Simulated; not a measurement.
A plane-wave DFT run (scalar-relativistic PAW potentials unless the input names others): input and command.

```yaml
crystal:
  lattice:
    - [-2.2324342585, 2.2324342585, 7.4732667819]
    - [2.2324342585, -2.2324342585, 7.4732667819]
    - [2.2324342585, 2.2324342585, -7.4732667819]
  atoms:
    - { symbol: Si, position: [0.0, 0.0, 0.0] }
    - { symbol: I, position: [0.5, 0.5, 0.0] }
    - { symbol: I, position: [0.25, 0.75, 0.5] }
    - { symbol: I, position: [0.75, 0.25, 0.5] }
basis:
  ecutwfc: 420
kpoints:
  mp_grid: { grid: [12, 12, 12] }
hamiltonian:
  xc: pbe
scf:
  occupations: { method: gaussian, width: 0.1 }
  max_iter: 80
output:
  forces: true
  eigenvalues: true
  stress: true
magnetization:
  spin_polarized: 2.5
```

```bash
dft run input.yaml --threads 1 --pin off --max-ram 2560MiB --backend cpu --events-out ev --progress --plain --runs-dir out
```

Task: Will this input run?

Result: The program refuses it, because of a value of the wrong type (magnetization.spin_polarized: not typed → 2.5). Without that key it is accepted.

Abridged log:
```
Error: YAML parse error: error: line 25 column 19: invalid boolean (strict mode expects true/false)
  --> <input>:25:19
   |
23 |   stress: true
24 | magnetization:
25 |   spin_polarized: 2.5
   |                   ^ invalid boolean (strict mode expects true/false)
```